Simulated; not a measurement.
**PbAu: reading a single point**

```
Pb Au
1.0
     3.62845    0.05915   -0.00694
     0.05915    3.92696    0.00058
    -0.00694    0.00058    3.84520
Pb Au
1 1
Direct
  0.02715 0.04711 0.02054
  0.48806 0.59240 0.49063
```

Single point with r2SCAN, no spin polarisation. Cutoff 500 eV, PAW datasets, 5×5×5 (shifted by 0.5, 0.5, 0.5 steps) k mesh, fermi-dirac filling (width 0.1 eV).

(1) Are the atoms at rest?

(2) Is there a gap?

(3) What does the stress say?

(4) How is the charge shared?

Origin: a known structure type with other elements, at an estimated volume, so it need not be a known compound. Caveats: the k mesh is coarse if the cell is a metal.

Results:

(1) Nearly at rest: the largest force is 0.042 eV/Å.

(2) It is a metal, with about 1.2 states/eV a cell as the mean within 0.25 eV of the Fermi level, mostly Pb p (74 %).

(3) The pressure is -5.8 GPa (compression positive), so with the atoms held at these fractions the cell would first shrink. The principal stresses -6.8, -6.1, -4.5 GPa differ, so its shape would change too.

(4) Bader charges in e: Pb +0.59, Au -0.59. In the mean Pb gives up most and Au takes most.

Cost: the run behind this (2 atoms in its input) needed 29 s on one thread (processor not recorded). The program was a development build.
